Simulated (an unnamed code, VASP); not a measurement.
## InP: VASP beside the unnamed code

File INCAR:

```
SYSTEM = InP
ALGO = Fast ; DIPOL = 0.5 0.5 0.373
EDIFF = 1E-6 ; ENCUT = 520
GGA = PE ; IDIPOL = 3
ISIF = 2 ; ISMEAR = 0
IVDW = 12 ; LASPH = .TRUE.
LCHARG = .FALSE. ; LDIPOL = .TRUE.
LREAL = .FALSE. ; LWAVE = .FALSE.
NBANDS = 26 ; NELM = 80
PREC = Accurate ; SIGMA = 0.05
```

KPOINTS

```
k-points
0
G
  9 9 1
  0 0 0
```

File POSCAR:

```
InP
1.0
    4.2024829553      0.0000000000      0.0000000000
   -2.1012414776      3.6394569983      0.0000000000
    0.0000000000      0.0000000000     18.5080515174
In P
2 2
Direct
    0.3333333333      0.6666666667      0.2703702091
    0.8888888889      1.4444444444      0.5034593463
    0.6666666667      0.3333333333      0.2431374257
    1.2222222222      1.1111111111      0.4762265628
```

Input for the unnamed code:

```yaml
crystal:
  lattice:
    - [4.2024829553, 0.0, 0.0]
    - [-2.1012414776, 3.6394569983, 0.0]
    - [0.0, 0.0, 18.5080515174]
  atoms:
    - { symbol: In, position: [0.3333333333, 0.6666666667, 0.2703702091] }
    - { symbol: P, position: [0.6666666667, 0.3333333333, 0.2431374257] }
    - { symbol: In, position: [0.8888888889, 1.4444444444, 0.5034593463] }
    - { symbol: P, position: [1.2222222222, 1.1111111111, 0.4762265628] }
basis:
  ecutwfc: 420
kpoints:
  mp_grid: { grid: [9, 9, 1] }
hamiltonian:
  xc: pbe
  dispersion: d3bj
scf:
  occupations: { method: gaussian, width: 0.05 }
output:
  forces: true
  eigenvalues: true
efield:
  axis: 3
  dipole_correction: true
  ramp_width: 0.04
```

Alike in both runs: task single point; functional PBE; dispersion D3(BJ); k mesh 9 × 9 × 1; occupations gaussian, width 0.05 eV; no spin polarisation.

|  | VASP | unnamed code |
| --- | --- | --- |
| version | VASP 6.6.1 | unnamed code |
| potentials or method | VASP PAW PBE potentials, release 64 (In_d, P) | scalar-relativistic, plane waves, PAW |
| plane-wave cutoff (eV) | 520 | 420 |
| valence electrons in the cell | 36 | 36 |

The unnamed code gave:

* gap on the k mesh at the Fermi level (eV): 0.35
* least direct gap on the mesh (eV): 0.51
* rms of the force components (eV/Å): 0.044

Estimate VASP's values.

gap on the k mesh at the Fermi level (eV): 0.37; least direct gap on the mesh (eV): 0.51; rms of the force components (eV/Å): 0.043.

Caveats: spin-orbit coupling is left out, which moves the levels of the heavy elements.

Time and hardware:

- unnamed code: 12 s of wall time on 1 thread of an Intel Xeon Platinum 8488C (Sapphire Rapids), started by `dft run input.yaml --threads 1 --pin off --max-ram 3072MiB --backend cpu --events-out ev --progress --plain --runs-dir out`.

Each run was timed once on a host shared with other jobs, which can slow it. A time includes anything else that the run computed. The unnamed code was a development build. These times show the scale of the cost.
